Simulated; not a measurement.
# NaI: a single-point run

The task is a single-point run on NaI. The structure is shown as the input types it. The cell is built on a prototype (CsCl type) and needn't be the phase found in nature.

Computed with an electronic-structure code (density functional or hybrid calculation with the settings of its input, plane waves (as first typed), unless a step's input says otherwise).

4 further runs of the same task are left out: 4 that didn't finish.

## 1. The system as given

It takes space group Pm-3m (No. 221, cubic). Conventional cell: a = 4.041 Å, b = 4.041 Å, c = 4.041 Å, α = 90.00°, β = 90.00°, γ = 90.00°. Na (site symmetry m-3m) has 8 I at 3.50 Å as nearest neighbours. Around I (site symmetry m-3m) lie 8 Na at 3.50 Å.

Coordinates:

```
Na I
1.0
     4.04054    0.00000    0.00000
     0.00000    4.04054    0.00000
     0.00000    0.00000    4.04054
Na I
1 1
Direct
  0.00000 0.00000 0.00000
  0.50000 0.50000 0.50000
```

## 2. The run

input.yaml reads:

```yaml
crystal:
  lattice:
    - [4.0405366932, 0.0, 0.0]
    - [0.0, 4.0405366932, 0.0]
    - [0.0, 0.0, 4.0405366932]
  atoms:
    - { symbol: Na, position: [0.0, 0.0, 0.0] }
    - { symbol: I, position: [0.5, 0.5, 0.5] }
kpoints:
  mp_grid: { grid: [4, 4, 4] }
hamiltonian:
  xc: pbesol
scf:
  occupations: { method: fixed }
  n_extra_bands: 4
  mixing: { beta: 0.005 }
  max_iter: 70
output:
  forces: true
  stress: true
  eigenvalues: true
```

Run with:

```sh
$ dft run input.yaml --threads 4 --pin off --max-ram 3686MiB --backend cpu --events-out ev --progress --plain --runs-dir out
```

What happens when this is run?

The run converged and reported no error. Convergence says nothing about whether the input makes sense.

The suspect setting: scf.mixing.beta is 0.005. What could go wrong: mixing too weak. Here it converged all the same; such a setting changes the road, not the converged state.

To check: delete scf.mixing.beta (the default then holds).

Cost: of two timed runs behind this (inputs of 2 atoms), the shorter needed 0.45 s of wall time and the longer 0.96 s, on 4 threads of Arm Neoverse V1. For example: PBEsol single point, 0.45 s. The hosts were shared with other jobs. The program was a development build.
